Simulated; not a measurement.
Theory: DFT PBE, scalar-relativistic, plane waves, PAW. Settings: cutoff 420 eV, Γ-centred meshes spaced at most about 0.3 Å⁻¹, and about 0.25 Å⁻¹ or finer for metals (2π included), Gaussian smearing. Spin is collinear.

All energies are static (0 K, no zero-point motion).

Two forms of Al4CoNi3 were relaxed alike.

A. (parallel moments up to 0.3 μB) Space group P4/mmm (No. 123), tetragonal, a = 2.877 Å, c = 11.590 Å. Around Al on its first site lie 4 Co at 2.48 Å, 4 Ni at 2.50 Å and 6 Al at 2.83–2.92 Å; Al on its second site is surrounded by 8 Ni at 2.50–2.51 Å and 6 Al at 2.88–2.92 Å; around Ni on a site of symmetry 4mm lie 8 Al at 2.50–2.51 Å, 1 Co at 2.87 Å and 5 Ni at 2.88–2.92 Å; Ni on a site of symmetry 4/mmm has 8 Al at 2.50 Å and 6 Ni at 2.88–2.92 Å; around Co lie 8 Al at 2.48 Å, 2 Ni at 2.87 Å and 4 Co at 2.88 Å.

B. (parallel moments up to 0.6 μB) Space group P4/mmm (No. 123), tetragonal, a = 4.083 Å, c = 5.767 Å. Al is surrounded by 2 Co at 2.49 Å, 6 Ni at 2.49–2.50 Å and 6 Al at 2.87–2.90 Å; Ni on its first site has 8 Al at 2.50 Å and 6 Ni at 2.88–2.89 Å; Ni on its second site has 8 Al at 2.49 Å, 2 Ni at 2.88 Å and 4 Co at 2.89 Å; Ni on its third site is surrounded by 8 Al at 2.50 Å, 2 Co at 2.88 Å and 4 Ni at 2.89 Å; Co is surrounded by 8 Al at 2.49 Å and 6 Ni at 2.88–2.89 Å.

Question: Which form is favoured at zero pressure, and by what margin per atom?

Answer: A is lower, by 10 meV/atom. A has space group P4/mmm (No. 123), 12.0 Å³/atom and no gap on its mesh; B has space group P4/mmm (No. 123), 12.0 Å³/atom and no gap. Both come from invented guesses.

For metals, differences of a few meV/atom aren't resolved. Another magnetic order may lie lower. Cells relaxed within their symmetry can be saddle points.
